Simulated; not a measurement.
# TlBiS2 (NaFeO2-type structure)

Method: PBE, scalar-relativistic; no spin polarisation; PAW, 420 eV, Γ-centred 10×10×10 mesh, 0.05 eV Gaussian smearing; PAW files: the program's generated set soft_2.

```cif
data_structure
_symmetry_space_group_name_H-M 'P 1'
_symmetry_Int_Tables_number 1
_cell_length_a 7.8260
_cell_length_b 7.8260
_cell_length_c 7.8260
_cell_angle_alpha 30.803
_cell_angle_beta 30.803
_cell_angle_gamma 30.803
_cell_volume 111.47
loop_
_atom_site_label
_atom_site_type_symbol
_atom_site_fract_x
_atom_site_fract_y
_atom_site_fract_z
_atom_site_occupancy
Tl1 Tl 0.50000 0.50000 0.50000 1
Bi1 Bi 0.00000 0.00000 0.00000 1
S1 S 0.26319 0.26319 0.26319 1
S2 S 0.73681 0.73681 0.73681 1
```

The start was a prototype's sites filled with these elements; the Crystallography Open Database holds the compound in this structure.

The cell is relaxed to zero pressure at this level.

Path: Γ–T–H2 | H0–L–Γ–S0 | S2–F–Γ, with Γ = (0.000, 0.000, 0.000), T = (0.500, 0.500, 0.500), H2 = (0.816, 0.184, 0.500), H0 = (0.500, -0.184, 0.184), L = (0.500, 0.000, 0.000), S0 = (0.342, -0.342, 0.000), S2 = (0.658, 0.000, 0.342), F = (0.500, 0.000, 0.500) in reciprocal vectors of the calculation's cell.

Is it a metal or an insulator, and if it has a gap, where are the band edges on this path?

An insulator with a gap of 0.50 eV on the path, the valence band topping at Γ and the conduction band bottoming at Γ; the smallest direct gap is 0.50 eV.

Bands as a text map, energy in eV from the Fermi level (dashes), each leg drawn with the same width:
```
  4.86 |  *     ****  **    **  *****     **          *** ** * 
  4.57 |   *     ** **        **** * *   *          **   *  *  
  4.29 |    *    *      *    *            *****    * *****  *  
  4.00 |     *  * ** *** ************     **** ** * *     **   
  3.71 |      **   ***   ****                 **** *       *   
  3.43 |              *****                       *            
  3.14 |             *     *******             *****           
  2.86 |           **             *           *  ** *      *   
  2.57 |          ****        ***  **    *** * **  * *   ****  
  2.29 |         * *  **    ******* **   *  * *     * ***   *  
  2.00 |   ****** *     *****    * * ** *  ****      *  ** * * 
  1.71 |***     **       ***      **  ***  *   **     **  *   *
  1.43 |         *                  *     * **   **            
  1.14 |      ***                                  *     *  *  
  0.86 |    **                       *   *          *          
  0.57 |  **                                         ** *    * 
  0.29 |**                            ***              *      *
  0.00 |-------------------------------------------------------
 -0.29 |***                           ***                     *
 -0.57 |   **   *                    *               ****    * 
 -0.86 |     *** *                       *****     **    *  *  
 -1.14 |         **     ****       **      ********       **   
 -1.43 |        *  *******  **    ***     *   *                
 -1.71 |*********  *  **     *   ********* **  **   ***********
 -2.00 |   ***  ***           *****      **  *   *** *       * 
 -2.29 |********* *******      **  *******    ***   *      ****
 -2.57 |        *  **    **** *  ** **    *      ***      * *  
 -2.86 |         *  *        ****  *     ***             * **  
        Γ      T      HH       L       Γ       SS      F      Γ
```

Within 0.6 eV of the edges the projected states are 72 % S 3p at the top of the valence band and 39 % Bi 6p at the bottom of the conduction band. The conduction edge mixes several shells, so no single label fits the gap.

Semilocal functionals underestimate band gaps, commonly by a third or more. Scalar-relativistic only: spin–orbit splittings of the heavy atoms' levels are missing. The relaxed cell is 5 % larger in volume than the cell of this structure in the Crystallography Open Database (26.59 Å³/atom, 2006).

Timing: the PBE single point behind this (4 atoms in its input) took 83 s (wall time) on 2 threads of Arm Neoverse N1, with a peak memory of 0.95 GiB. Launch command: `dft run input.yaml --threads 2 --pin off --max-ram 2662MiB --backend cpu --events-out ev --progress --plain --runs-dir out`. The host was shared, and the program was a development build.
